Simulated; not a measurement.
Level of theory: DFT PBE, scalar-relativistic, plane waves, PAW. All cells share a 420 eV cutoff and Γ-centred k meshes spaced about 0.3 Å⁻¹ or finer (0.25 for metals, 2π included). No spin polarisation.

These are static total energies at zero pressure.

Compare these two cells of Ge₇As, each relaxed at this level.

A.

Space group R-3m:H (No. 166). a = 8.178 Å, b = 8.178 Å, c = 20.426 Å, α = 90.00°, β = 90.00°, γ = 120.00°
| atom | site | symmetry | x | y | z |
| --- | --- | --- | --- | --- | --- |
| Ge | 6c | 3m | 0.6667 | 0.3333 | 0.7716 |
| Ge | 18h | .m | 0.8323 | 0.1677 | 0.7287 |
| Ge | 18h | .m | 0.1641 | 0.8359 | 0.7723 |
| As | 6c | 3m | 0.3333 | 0.6667 | 0.7323 |

B.

Space group P-6m2 (No. 187). a = 8.108 Å, b = 8.108 Å, c = 6.861 Å, α = 90.00°, β = 90.00°, γ = 120.00°
```
atom  site  symmetry       x       y       z
  Ge    6n       .m. 0.1716  0.8284  0.6815
  Ge    6n       .m. 0.9969  0.4985  0.8161
  Ge    2i       3m. 0.6667  0.3333  0.6846
  As    2g       3m. 0.0000  0.0000  0.7974
```

Question: Which is lower in energy, and by how much?

Answer: A is lower, by 13 meV/atom. A has Ge and As ordered on diamond sites, space group R-3m (No. 166), 24.6 Å³/atom and no gap on its mesh; B has Ge and As ordered on lonsdaleite sites, space group P-6m2 (No. 187), 24.4 Å³/atom and no gap. A and B both hold Ge–Ge bonds in all directions. Even the lower one lies +0.06 eV/atom against the reference forms of the elements (uncorrected), so neither is stable at this level. In A, Ge on a site of symmetry 3m is surrounded by 4 Ge at 2.50–2.52 Å; Ge on a site of symmetry m has 4 Ge at 2.50–2.53 Å; As is surrounded by 3 Ge at 2.53 Å and 1 As at 2.68 Å; 1 more site not described. In B, Ge on a site of symmetry m has 3 Ge at 2.49–2.50 Å and 1 As at 2.54 Å; Ge on a second site of symmetry m is surrounded by 4 Ge at 2.49–2.52 Å; As is surrounded by 3 Ge at 2.54 Å and 1 As at 2.78 Å; 1 more site not described. Both come from trial cells of a structure search, whose lowest cell (P-3m1, 23.8 Å³/atom) lies 51 meV/atom below the lower of the two.

The k mesh leaves some 4 meV/atom of noise in the energy of each metallic cell. Cells relaxed within their symmetry can be saddle points. Some candidate types were left out of the draw beforehand, so a known form may be missing.

Cost: 3 of the runs behind this (PBE cell relaxation; inputs of 16 atoms) needed 18 to 24 min of wall time each, on one thread of Intel Xeon at 2.5 GHz (Skylake/Cascade Lake). Launch command: `dft run input.yaml --threads 1 --pin off --max-ram 2560MiB --backend cpu --events-out ev --progress --plain --runs-dir out`. The hosts were shared with other jobs. The program was a development build.
